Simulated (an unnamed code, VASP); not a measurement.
## One calculation of InP, two programs

The input INCAR:

```
SYSTEM = InP
PREC = Accurate
ENCUT = 520
EDIFF = 1E-6
ISMEAR = 0
SIGMA = 0.1
LREAL = .FALSE.
LASPH = .TRUE.
NELM = 100
ALGO = Fast
ISIF = 2
LWAVE = .FALSE.
LCHARG = .FALSE.
LDIPOL = .TRUE.
IDIPOL = 3
DIPOL = 0.5 0.5 0.500
GGA = PE
IVDW = 12
NBANDS = 16
```

Contents of KPOINTS:

```
Automatic mesh
0
G
  6 6 1
  0 0 0
```

Contents of POSCAR:

```
InP
1.0
    4.2256701244      0.0000000000      0.0000000000
   -2.1128350622      3.6595376757      0.0000000000
    0.0000000000      0.0000000000     28.0000000000
In P
1 1
Direct
    0.3333333333      0.6666666667      0.5088928571
    0.6666666667      0.3333333333      0.4911071429
```

Input for the unnamed code:

```yaml
crystal:
  lattice:
    - [4.2256701244, 0.0, 0.0]
    - [-2.1128350622, 3.6595376757, 0.0]
    - [0.0, 0.0, 28.0]
  atoms:
    - { symbol: In, position: [0.3333333333, 0.6666666667, 0.5088928571] }
    - { symbol: P, position: [0.6666666667, 0.3333333333, 0.4911071429] }
  periodic: [true, true, false]
basis:
  ecutwfc: 420
kpoints:
  mp_grid: { grid: [6, 6, 1] }
hamiltonian:
  xc: pbe
  dispersion: d3bj
scf:
  occupations: { method: gaussian, width: 0.1 }
output:
  forces: true
  stress: true
  eigenvalues: true
```

The cell was built by a generator and needn't be a form met in nature.

Alike in both runs: task single point; functional PBE; dispersion D3(BJ); k mesh 6 × 6 × 1; occupations gaussian, width 0.1 eV; no spin polarisation.

|  | VASP | unnamed code |
| --- | --- | --- |
| version | VASP 6.6.1 | unnamed code |
| potentials or method | VASP PAW PBE potentials, release 64 (In_d, P) | scalar-relativistic, plane waves, PAW |
| plane-wave cutoff (eV) | 520 | 420 |
| valence electrons in the cell | 18 | 18 |

|  | VASP | unnamed code | unnamed code less VASP |
| --- | --- | --- | --- |
| gap on the k mesh at the Fermi level (eV) | 1.05 | 1.03 | -0.013 |
| least direct gap on the mesh (eV) | 1.24 | 1.24 | 0.000 |
| rms of the force components (eV/Å) | 0.008 | 0.007 | -0.0009 |

Atom by atom the forces differ by 0.001 eV/Å (rms over components).

Caveats: spin-orbit coupling is left out, which moves the levels of the heavy elements.
